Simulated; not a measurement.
Level of theory: DFT PBE, scalar-relativistic, plane waves, PAW. All cells share a 420 eV cutoff and Γ-centred k meshes spaced about 0.3 Å⁻¹ or finer (0.25 for metals, 2π included). No spin polarisation.

Temperature and zero-point effects are left out.

Two forms of Ba2HgW2 were relaxed alike.

A.

```yaml
crystal:
  lattice:
    - [3.68724, 0.00000, 0.00000]
    - [0.00000, 3.68724, 0.00000]
    - [0.00000, 0.00000, 11.00533]
  atoms:
    - { symbol: Ba, position: [0.50000, 0.50000, 0.72099] }
    - { symbol: Ba, position: [0.50000, 0.50000, 0.27901] }
    - { symbol: Hg, position: [0.00000, 0.00000, 0.50000] }
    - { symbol: W, position: [0.50000, 0.50000, 0.00000] }
    - { symbol: W, position: [0.00000, 0.00000, 0.00000] }
```

B.

```yaml
crystal:
  lattice:
    - [3.70428, 0.00000, 0.00000]
    - [0.00000, 3.70428, 0.00000]
    - [0.00000, 0.00000, 10.91872]
  atoms:
    - { symbol: Ba, position: [0.50000, 0.50000, 0.76885] }
    - { symbol: Ba, position: [0.50000, 0.50000, 0.23115] }
    - { symbol: Hg, position: [0.00000, 0.00000, 0.00000] }
    - { symbol: W, position: [0.50000, 0.00000, 0.50000] }
    - { symbol: W, position: [0.00000, 0.50000, 0.50000] }
```

Question: Which is lower in energy, and by how much?

Answer: B is lower, by 46 meV/atom. A has space group P4/mmm (No. 123), 29.9 Å³/atom and no gap on its mesh; B has space group P4/mmm (No. 123), 30.0 Å³/atom and no gap. Counting all near atoms (those within 1.25 times the shortest distance at each site; a plus sign parts nearer from farther groups; a slash parts the counts of unlike sites), A has Ba 1+8, Hg 12, W 4/4+2 and B has Ba 12, Hg 12, W 4. Even the lower one lies +0.59 eV/atom against the reference forms of the elements (uncorrected), so neither is stable at this level. Both come from trial cells of a structure search, whose lowest cell (I4/mmm, 27.9 Å³/atom) lies 153 meV/atom below the lower of the two.

These runs have no spin–orbit coupling, which can matter for Hg and W. A magnetic state wasn't ruled out in cells without spin, among them P4/mmm at 30.0 Å³/atom. Cells relaxed within their symmetry can be saddle points. Some structure types and database cells were kept out of the candidates from the start, so a known form may be missing.

Cost: 3 of the runs behind this (PBE cell relaxation; inputs of 5 atoms) took 2.6 to 10 min of wall time each, on one thread of Intel Xeon at 2.5 GHz (Skylake/Cascade Lake). Launch command: `dft run input.yaml --threads 1 --pin off --max-ram 2560MiB --backend cpu --events-out ev --progress --plain --runs-dir out`. The hosts were shared, so the times are rough. The program was a development build.
